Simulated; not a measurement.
input.yaml

```yaml
crystal:
  lattice:
    - [3.186474653, 0.0, 0.0]
    - [-1.5932373265, 2.7595679981, 0.0]
    - [0.0, 0.0, 5.1736265005]
  atoms:
    - { symbol: Mg, position: [0.3333333333, 0.6666666667, 0.25] }
    - { symbol: Mg, position: [0.6666666667, 0.3333333333, 0.75] }
hamiltonian:
  xc: rpbe
  pseudopotentials:
    kind: paw
    paw:
      Mg: "pseudopotentials/Mg.paw"
basis:
  ecutwfc: 420
  fft_grid_basis: typed
kpoints:
  mp_grid: { grid: [18, 18, 10], shift: [0, 0, 0] }
magnetization:
  spin_polarized: false
scf:
  occupations: { method: fermi_dirac, width: 0.1 }
output:
  stress: true
```

Terminal output

```
Engine: dft, x86_64-unknown-linux-gnu
Pseudopotentials: kind: paw
Pseudopotential: Mg, paw, valence charge 10, recommended cutoff 420 eV (normal) 
Functional definition: RPBE
  parameter kappa = 0.804
  parameter beta = 0.06672455060314922
  exchange = rpbe_x(kappa = kappa, mu = beta*pi^2/3)
  correlation = pbe_c(beta = beta)
Crystal: 2 atoms, lattice volume = 45.493 Å³
Basis set: ecut = 420 eV, 893 PW (Γ)
Bands: 14, of which v1, the nominal top of the filled ones, is band 10 counted from 1 (9 counted from 0)
Symmetry: 24 space group operations
Space group: P63/mmc (ITA 194), of the structure as read, at distance tolerance 3.6e-5 Å
k-points: 222 of 3240
Non-local potential: Mg, projectors of the file, l = 0: 3, l = 1: 2, l = 2: 1
PAW form: soft (Blöchl's): semilocal exchange-correlation on the pseudo side does not see the compensation charge
PAW frozen core: Mg, regenerated for the run's functional, and the local potential with it (the file was generated under x = pbe(κ = 0.804, μ = 0.2195149727645171), c = pbe(β = 0.06672455060314922))
PAW one-centre angular grid: Mg, 110 points (default); XC on 64 Gauss nodes
Initial density: superposition of atomic densities (neutral atoms: chi_scale 0, normalization atom), corrected by the library's trained network
Initial wavefunctions: pseudopotential atomic-orbital guess
Functional: x = rpbe, c = pbe(β = 0.06672455060314922)
SCF iter   1: F=—  HF=-3853.248735 eV  |F-HF|=—  |Δ(HF+E_count)|=         —  Δρ=2.71e-3  dr2=1.47e-3  ethr=1.77e-3  ⟨swp⟩=5.0  Hψ=15422  notcnv=0
SCF iter   2: F=—  HF=-3853.247721 eV  |F-HF|=—  |Δ(HF+E_count)|=   1.01e-3  Δρ=1.11e-3  dr2=4.10e-4  ethr=7.33e-6  ⟨swp⟩=2.0  Hψ=7019  notcnv=0
SCF iter   3: F=—  HF=-3853.247823 eV  |F-HF|=—  |Δ(HF+E_count)|=   1.02e-4  Δρ=3.43e-4  dr2=4.42e-5  ethr=2.05e-6  ⟨swp⟩=2.0  Hψ=5339  notcnv=0
SCF iter   4: F=—  HF=-3853.247842 eV  |F-HF|=—  |Δ(HF+E_count)|=   1.87e-5  Δρ=1.17e-5  dr2=1.86e-8  ethr=2.21e-7  ⟨swp⟩=2.0  Hψ=4088  notcnv=0
iter 5 did not close the SCF: its close was put off for the readings that it lacked (scf_convergence_deferred on its scf_iter line)
SCF iter   5: F=-3853.247842 eV  HF=-3853.247842 eV  |F-HF|=1.50e-11  |Δ(HF+E_count)|=   3.29e-8  Δρ=2.05e-6  dr2=1.23e-9  ethr=9.32e-11  ⟨swp⟩=2.0  Hψ=5435  notcnv=0
SCF iter   6: F=-3853.247842 eV  HF=-3853.247842 eV  |F-HF|=2.27e-12  |Δ(HF+E_count)|=  2.66e-10  Δρ=1.09e-7  dr2=2.38e-12  ethr=6.13e-12  ⟨swp⟩=1.0  Hψ=9341  notcnv=0
SCF 1 converged in 6 iterations: F = -3853.247842 eV  dr2 = 2.38e-12
SCF converged after 6 iterations
Free energy (F): -3853.247842 eV
Harris-Foulkes:  -3853.247842 eV  (|F-HF|=2.27e-12)
Internal energy: -3853.220882 eV  (E = F + TS)
E sigma→0 (E₀):  -3853.234362 eV
Entropy (-TS):   -0.026960 eV (-13.480 meV/atom)
Fermi energy:    5.838076 eV
--- Per-component energies (eV) ---
  E_band       = -711.473064
  E_kinetic    = 149.455329
  E_local      = -3233.702285  (includes V_loc(G=0)·N_el)
  E_nonlocal   = 191.169739
  E_hartree    = 1154.681683
  E_xc         = -57.020082
  E_vxc        = -73.268542  (∫ρ·V_xc dr)
  E_paw        = -589.958805  (= ΣΔE_a)
  E_vpaw       = -54.490731  (= ΣTr[D̂ρ^β])
  E_aug_tail   = -0.000009  (compensation charges beyond the density's cutoff)
  E_ewald      = -1467.795367
  E_core_change = -0.051084  (= ΣΔE_core)
  E_smearing   = -0.026960  (= −TS)
  E_closure    = 0.000000  (closes the sum)
  Σ components = -3853.247842   (vs F -3853.247842, Δ=0.00e0)
--- Stress (GPa, compression-positive) ---
        1.609955      -0.000000       0.000000
       -0.000000       1.609955       0.000000
        0.000000       0.000000       1.493740
  P = ⅓ Tr σ = 1.5712 GPa (15.712 kbar)
```

Timing: the RPBE equation of state behind this (2 atoms in its input) needed 6 s of wall time on one thread (processor not recorded). The program was a development build.
